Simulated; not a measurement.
ZrAs:

```xyz
2
Lattice="3.1038 0.0000 0.0000 -1.5519 2.6880 0.0000 0.0000 0.0000 5.4011" Properties=species:S:1:pos:R:3 pbc="T T T"
Zr    0.0000    0.0000    0.0000
As    0.0000    0.0000    2.7005
```

The cell was built by a generator and needn't be a form met in nature.

- Program: an electronic-structure code
- Task: single point
- Functional: PBE
- Potentials or basis: built-in PAW
- Cutoff: 420 eV (not typed: the program's choice for these potentials)
- k mesh: 10 × 10 × 5
- Occupations: fermi-dirac, width 0.05 eV
- Spin: no spin polarisation

On this cell: pressure 0.0 GPa; largest force under 0.003 eV/Å; band gap on the k mesh none (metal or under the smearing width).

The same run follows on a disturbed copy (atoms moved at random, drawn with an rms of 0.05 Å):

```xyz
2
Lattice="3.1038 0.0000 0.0000 -1.5519 2.6880 0.0000 0.0000 0.0000 5.4011" Properties=species:S:1:pos:R:3 pbc="T T T"
Zr   -0.0396    0.0038    0.0090
As    0.0124    0.0582    2.6874
```

Problem. What does the disturbed cell give?

Solution. The energy (extrapolated to zero smearing) moves by -0.4 meV/atom; pressure 0.0 GPa; largest force 0.228 eV/Å; band gap on the k mesh none (metal or under the smearing width).

Forces on the atoms (eV/Å):
```
Zr  -0.056 -0.060 -0.212
As   0.056  0.060  0.212
```

Stress tensor (GPa, compression positive):
```
 0.25  0.01  0.07
 0.01  0.25  0.07
 0.07  0.07 -0.48
```

Of two timed runs behind this (PBE single point; inputs of 2 atoms), the shorter took 1.7 s of wall time and the longer 13 s, on one thread of Intel Xeon at 2.3 GHz. Launch command: `dft run input.yaml --threads 1 --pin off --max-ram 3584MiB --backend cpu --events-out ev --progress --plain --runs-dir out`. The hosts were shared, so the times are rough. The program was a development build.
